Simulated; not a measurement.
Denser forms of Ca3As2

Method: DFT PBE, scalar-relativistic, plane waves, PAW. All cells share a 420 eV cutoff and Γ-centred k meshes spaced about 0.3 Å⁻¹ or finer (0.25 for metals, 2π included). No spin polarisation.

All energies are static (0 K, no zero-point motion). A is the lowest cell of a structure search over trial cells, no proven ground state; the others are further forms relaxed alike. Coordination counts As atoms around Ca (those within 1.25 times the shortest such distance or 1.15 times the sum of covalent radii; a slash parts the counts of unlike sites).

```
form                               structure          conventional cell  coordination  V (Å³/atom)  E over A (meV/atom)
   A  anti-La2O3 (A sesquioxide) type, P-3m1   a = 4.810 Å, c = 7.165 Å        Ca 4/6        28.71                    0
   B                anti-corundum type, R-3c  a = 7.495 Å, c = 19.367 Å          Ca 4        31.41                   23
   C                                  P4/mbm   a = 8.134 Å, c = 4.006 Å        Ca 4/6        26.51                  133
   D                                    R-3c  a = 7.693 Å, c = 18.149 Å          Ca 3        31.01                  127
```

Question: Which form overtakes A first under pressure, and at about what pressure, if compression is neglected?

Answer: With H = E + PV and fixed volumes, the enthalpies cross at P = ΔE/(V_A − V), and 1 eV/Å³ = 160.2 GPa. For C: 0.133 eV / 2.20 Å³ = 9.7 GPa. C comes first. B and D are not clearly denser than A, so pressure doesn't help them. The more open form is usually the softer one, so ΔV shrinks under load and the true crossing tends to lie higher; other dense phases may step in before it.

With atoms moved at random, A and B came back. C and D had no clear such test and can be saddle points. Some types were kept out of the candidates beforehand, so the set may lack a known form.

Wall time of the runs, where recorded: PBE cell relaxation (4 runs, 5 to 10 atoms), 7.7 to 12 min each on one thread; PBE phonon run, 33 min on 3 threads. They ran on Intel Xeon at 2.5 GHz (Skylake/Cascade Lake). Launch command of the longest: `dft run input.yaml --threads 3 --pin off --max-ram 7680MiB --backend cpu --events-out ev --progress --plain --runs-dir out`. This isn't a like-for-like benchmark. The hosts were shared with other jobs. The program was a development build.
